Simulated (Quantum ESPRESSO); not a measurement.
Here is a Quantum ESPRESSO 7.5 calculation.

Contents of pw.in:

```
&CONTROL
  calculation = 'scf'
  prefix = 'pwscf'
  outdir = './tmp'
  pseudo_dir = './pseudo'
  tprnfor = .true.
  tstress = .true.
  disk_io = 'nowf'
/
&SYSTEM
  ibrav = 0
  nat = 3
  ntyp = 2
  ecutwfc = 36
  ecutrho = 216
  nbnd = 24
  occupations = 'smearing'
  smearing = 'gaussian'
  degauss = 0.00367493
  nspin = 2
  starting_magnetization(1) = 0.2308
  starting_magnetization(2) = 0
/
&ELECTRONS
  conv_thr = 1.2d-07
  electron_maxstep = 100
  mixing_beta = 0.3
  mixing_ndim = 12
/
ATOMIC_SPECIES
V     50.9415 V.GGA_PBE-JTH.UPF
F     18.9984 F.GGA_PBE-JTH.UPF
CELL_PARAMETERS angstrom
   3.0222268500    0.0000000000    0.0000000000
  -1.5111134300    2.6173252300    0.0000000000
   0.0000000000    0.0000000000    4.8754791700
ATOMIC_POSITIONS crystal
V      0.0000000000    0.0000000000    0.0000000000
F      0.3333333333    0.6666666667    0.2520000000
F      0.6666666667    0.3333333333    0.7480000000
K_POINTS automatic
4 4 2 0 0 0
HUBBARD {ortho-atomic}
U V-3d 5.0
```

Potentials or basis: JTH 2.0 PBE.

Run with:

```bash
$ OMP_NUM_THREADS=1 pw.x -in pw.in > pw.out
```

Question: What does it give for the site moments?

Answer: V +2.33; F +0.02 μB.

Question: Predict the absolute moment.

Answer: 3.01 μB per cell.

Question: Estimate the largest force.

Answer: 0.877 eV/Å.

Forces in eV/Å, atoms in the order of the input:
```
V    0.000  0.000  0.000
F    0.000  0.000 -0.877
F    0.000  0.000  0.877
```

Caveat: the k mesh is coarse (spacing up to 0.64 Å⁻¹), so the values aren't converged. The state reached can hang on the start; a lower one may exist.

Time and hardware: the PBE+U single point behind this (3 atoms in its input) took 22 s of wall time on one thread of Intel Xeon Platinum 8259CL (Skylake/Cascade Lake). The host was shared, so the time is rough.
